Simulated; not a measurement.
**LaSi$_{2}$ single point**

input.yaml

```yaml
crystal:
  lattice:
    - [0.0, 4.30841, 0.0]
    - [4.30841, 0.0, 0.0]
    - [2.154205, 2.154205, -6.831993]
  atoms:
    - { symbol: La, position: [0.0, 0.0, 0.0] }
    - { symbol: La, position: [0.75, 0.25, 0.5] }
    - { symbol: Si, position: [0.414, 0.414, 0.172] }
    - { symbol: Si, position: [0.164, 0.664, 0.672] }
    - { symbol: Si, position: [0.336, 0.836, 0.328] }
    - { symbol: Si, position: [0.586, 0.586, 0.828] }
  symmetry: { tolerance: 0.0003 }
kpoints:
  mp_grid: { grid: [8, 8, 8], shift: [0, 0, 0] }
  band_path:
    path:
      - [0.0, 0.0, 0.0]
      - [0.5, 0.5, 0.5]
      - [0.5, 0.5, 0.25]
      - [0.0, 0.5, 0.0]
      - [0.0, 0.0, 0.0]
      - [0.0, 0.0, -0.5]
      - [0.0, 0.45028937, -0.27485531]
      - [0.0, 0.54971063, 0.27485531]
      - [0.0, 0.0, 0.0]
      - [0.5, 0.5, 0.5]
      - [0.45028937, 0.54971063, 0.5]
    npoints: 6
magnetization:
  spin_polarized: false
scf:
  occupations: { method: fermi_dirac }
  lower_state_search: "off"
  max_iter: 200
hamiltonian:
  pseudopotentials: { kind: paw }
  xc: pbe
basis:
  ecutwfc: 420
  fft_grid_basis: typed
output:
  forces: true
  stress: true
  eigenvalues: true
  bader: true
  populations: true
  elf: true
  write_potential: true
  volumetric_format: npy
  dos:
    e_range: [-12, 8]
    de: 0.05
    projected: { site_lists: { La: [La], Si: [Si] } }
checkpoint:
  read: saved_state
```

The saved state is an earlier solution for the same cell, perhaps on another mesh. 

Excerpt of what it printed:

```
SCF iter   1: F=—  Δρ=1.62e-3  dr2=5.90e-3
SCF iter   2: F=—  Δρ=9.48e-4  dr2=2.04e-3
SCF iter   3: F=—  Δρ=1.19e-4  dr2=2.11e-5
SCF iter   4: F=—  Δρ=3.17e-5  dr2=2.18e-6
SCF iter   5: F=-15047.4302 eV  Δρ=8.30e-6  dr2=8.91e-8
Free energy (F): -15047.4302 eV
Harris-Foulkes:  -15047.4302 eV  (|F-HF|=6.44e-9)
Internal energy: -15047.3320 eV  (E = F + TS)
E sigma→0 (E₀):  -15047.3811 eV
Entropy (-TS):   -0.0981 eV (-16.353 meV/atom)
Fermi energy:    11.2399 eV
--- Per-component energies (eV) ---
  E_band       = 1.9981
  E_kinetic    = 552.0329
  E_local      = -651.6580  (includes V_loc(G=0)·N_el)
  E_nonlocal   = 294.8718
  E_hartree    = 215.9770
  E_xc         = -503.6318
  E_vxc        = -487.8910  (∫ρ·V_xc dr)
  E_paw        = -12884.2817  (= ΣΔE_a)
  E_vpaw       = -137.3081  (= ΣTr[D̂ρ^β])
  E_aug_tail   = 0.0000  (compensation charges beyond the density's cutoff)
  E_ewald      = -2070.6422
  E_smearing   = -0.0981  (= −TS)
--- Forces (eV/Å), atoms counted from 1 ---
  atom   1  La     0.0000     0.0000     0.0000
  atom   2  La     0.0000     0.0000     0.0000
  atom   3  Si     0.0000     0.0000     0.1704
  atom   4  Si     0.0000     0.0000     0.1704
  atom   5  Si     0.0000     0.0000    -0.1704
  atom   6  Si     0.0000     0.0000    -0.1704
--- Stress (GPa, compression-positive) ---
        2.5035       0.0000       0.0000
        0.0000       2.5035       0.0000
        0.0000       0.0000       2.8778
  P = ⅓ Tr σ = 2.6283 GPa (26.283 kbar)
```

Origin: a known structure type with other elements, at an estimated volume, so it need not be a known compound. Caveats: f levels without a U or exact exchange are poorly placed.

Cost: the run behind this (6 atoms in its input) took 54 s (wall time) on one thread (processor not recorded). The program was a development build.
